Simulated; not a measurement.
Theory: DFT PBE, scalar-relativistic, plane waves, PAW, and for the lanthanide a 4f-in-core norm-conserving potential. All cells share a 690 eV cutoff and Γ-centred k meshes spaced at most about 0.3 Å⁻¹ (about 0.25 or finer for metals, 2π included). Spin is collinear.

These are static total energies at zero pressure.

Two forms of TmCoAu3 were relaxed alike.

A. (parallel moments up to 1.6 μB)

Space group Pm-3m (No. 221). a = 4.768 Å, b = 4.768 Å, c = 4.768 Å, α = 90.00°, β = 90.00°, γ = 90.00°
```json
{"atom": "Tm", "site": "1b", "symmetry": "m-3m", "x": "0.5000", "y": "0.5000", "z": "0.5000"}
{"atom": "Co", "site": "1a", "symmetry": "m-3m", "x": "0.0000", "y": "0.0000", "z": "0.0000"}
{"atom": "Au", "site": "3d", "symmetry": "4/mm.m", "x": "0.0000", "y": "0.5000", "z": "0.0000"}
```

B. (parallel moments up to 2.3 μB)

Space group Pm-3m (No. 221). a = 5.305 Å, b = 5.305 Å, c = 5.305 Å, α = 90.00°, β = 90.00°, γ = 90.00°
```
atom  site  symmetry       x       y       z
  Tm    1b      m-3m  0.5000  0.5000  0.5000
  Co    1a      m-3m  0.0000  0.0000  0.0000
  Au    3c    4/mm.m  0.5000  0.0000  0.5000
```

Problem. Which placement of the atoms is lower in energy, and by how much?

Solution. A is lower, by 0.84 eV/atom. The two share one framework of sites and differ in which element sits where. A has the antiperovskite type, space group Pm-3m (No. 221), 21.7 Å³/atom and no gap on its mesh; B has the antiperovskite type, space group Pm-3m (No. 221), 29.9 Å³/atom and no gap. Counting all near atoms (those within 1.25 times the shortest distance at each site; a plus sign parts nearer from farther groups), A has Tm 12+8, Co 6, Au 2 and B has Tm 6, Co 12+8, Au 2. The denser one is the lower, and pressure would at first widen the difference. Even the lower one lies +0.10 eV/atom against the reference forms of the elements (uncorrected), so neither is stable at this level. In A, Tm has 12 Au at 3.37 Å; around Co lie 6 Au at 2.38 Å; Au has 2 Co at 2.38 Å, 4 Tm at 3.37 Å and 8 Au at 3.37 Å. In B, Tm has 6 Au at 2.65 Å; Co is surrounded by 12 Au at 3.75 Å (long against the sum of covalent radii); Au is surrounded by 2 Tm at 2.65 Å, 4 Co at 3.75 Å and 8 Au at 3.75 Å. Both come from invented guesses.

Spin–orbit coupling, which can matter for Au, is left out. Another magnetic order may lie lower.

The lanthanide is trivalent by construction, without f bands, f moments or other valences.
